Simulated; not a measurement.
Method: DFT PBE, scalar-relativistic, plane waves, PAW. Settings: cutoff 420 eV, Γ-centred meshes spaced at most about 0.3 Å⁻¹, and about 0.25 Å⁻¹ or finer for metals (2π included), Gaussian smearing. No spin polarisation.

Each guess is relaxed in cell and atoms at zero pressure, on a coarse mesh first where it starts far from rest and then on a converged one. The steps can't lower the symmetry of the start, but it can rise. Energies are static (0 K, no zero-point motion).

Two unrelaxed guesses for InGa₃Se₂:

A.

```cif
data_structure
_symmetry_space_group_name_H-M 'P4mm'
_symmetry_Int_Tables_number 99
_cell_length_a 4.8994
_cell_length_b 4.8994
_cell_length_c 5.6108
_cell_angle_alpha 90.000
_cell_angle_beta 90.000
_cell_angle_gamma 90.000
_cell_volume 134.68
loop_
_atom_site_label
_atom_site_type_symbol
_atom_site_symmetry_multiplicity
_atom_site_Wyckoff_symbol
_atom_site_fract_x
_atom_site_fract_y
_atom_site_fract_z
_atom_site_occupancy
In1 In 1 a 0.00000 0.00000 0.06548 1
Ga1 Ga 1 a 0.00000 0.00000 0.50780 1
Ga2 Ga 2 c 0.50000 0.00000 0.54485 1
Se1 Se 2 c 0.50000 0.00000 0.99279 1
```

B.

```cif
data_structure
_symmetry_space_group_name_H-M 'P6/mmm'
_symmetry_Int_Tables_number 191
_cell_length_a 4.4755
_cell_length_b 4.4755
_cell_length_c 5.8762
_cell_angle_alpha 90.000
_cell_angle_beta 90.000
_cell_angle_gamma 120.000
_cell_volume 101.93
loop_
_atom_site_label
_atom_site_type_symbol
_atom_site_symmetry_multiplicity
_atom_site_Wyckoff_symbol
_atom_site_fract_x
_atom_site_fract_y
_atom_site_fract_z
_atom_site_occupancy
In1 In 1 a 0.00000 0.00000 0.00000 1
Ga1 Ga 2 d 0.33333 0.66667 0.50000 1
Ga2 Ga 1 b 0.00000 0.00000 0.50000 1
Se1 Se 2 e 0.00000 0.00000 0.16039 1
```

Question: Do they relax into the same structure? If not, which is lower?

Answer: No. A ends lower, by 168 meV/atom. A: P4mm at 22.4 Å³/atom → P4mm at 29.6 Å³/atom; B: P6/mmm at 17.0 Å³/atom → P6/mmm at 35.4 Å³/atom. Counting Se atoms around Ga and In (those within 1.25 times the shortest such distance or 1.15 times the sum of covalent radii; a plus sign parts nearer from farther groups; the shortest distance is added where it is long for a bond; a slash parts the counts of unlike sites), the end of A has In 4, Ga 1/4+4 from 4.2 Å and the end of B has In 2, Ga 2/6 from 3.7 Å. End of A. Conventional cell: a = 4.928 Å, c = 7.321 Å. Around In lie 1 Ga at 2.66 Å and 4 Se at 2.76 Å; Ga on a site of symmetry 4mm is surrounded by 4 Ga at 2.65 Å and 1 In at 2.66 Å; Se is surrounded by 1 Ga at 2.45 Å and 2 In at 2.76 Å; 1 more site not described. End of B. Conventional cell: a = 4.905 Å, c = 10.203 Å. In is surrounded by 2 Se at 2.65 Å; around Ga on a site of symmetry -6m2 lie 6 Ga at 2.83 Å; Se is surrounded by 1 Ga at 2.45 Å and 1 In at 2.65 Å; 1 more site not described.

Ends held by symmetry can be saddle points. Neither end is the lowest form computed: that has space group P6/mmm (No. 191) and lies 8 meV/atom below the better end. Some candidate types were left out of the draw beforehand, so a known form may be missing.
